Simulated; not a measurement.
Equation of state of osmium, diamond

These are results of DFT, PBE, plane waves (420 eV) with PAW, scalar-relativistic, not measurements.

The cell is scaled uniformly from the relaxed one, with fractional coordinates and shape fixed. Energies are extrapolated to zero smearing, pressures are those at the given smearing. Magnetic state: spin not included.

```csv
V (Å³/atom),E − E₀ (meV/atom),P (GPa)
18.871,248.5,35.06
19.729,101.4,20.70
20.587,23.1,9.22
21.445,-0.1,0.04
22.302,20.8,-7.30
23.160,76.8,-13.13
24.018,160.7,-17.75
```

(1) Fit a third-order Birch-Murnaghan equation.

Results:

(1) V₀ = 21.44 Å³/atom, B₀ = 205 GPa, B₀′ = 4.6.

Timing: 7 timed runs behind this (PBE equation of state) took 2.8 to 4 s of wall time each (median 3.5 s), on one thread of Intel Xeon Platinum 8259CL (Skylake/Cascade Lake). Shared hosts; development build.
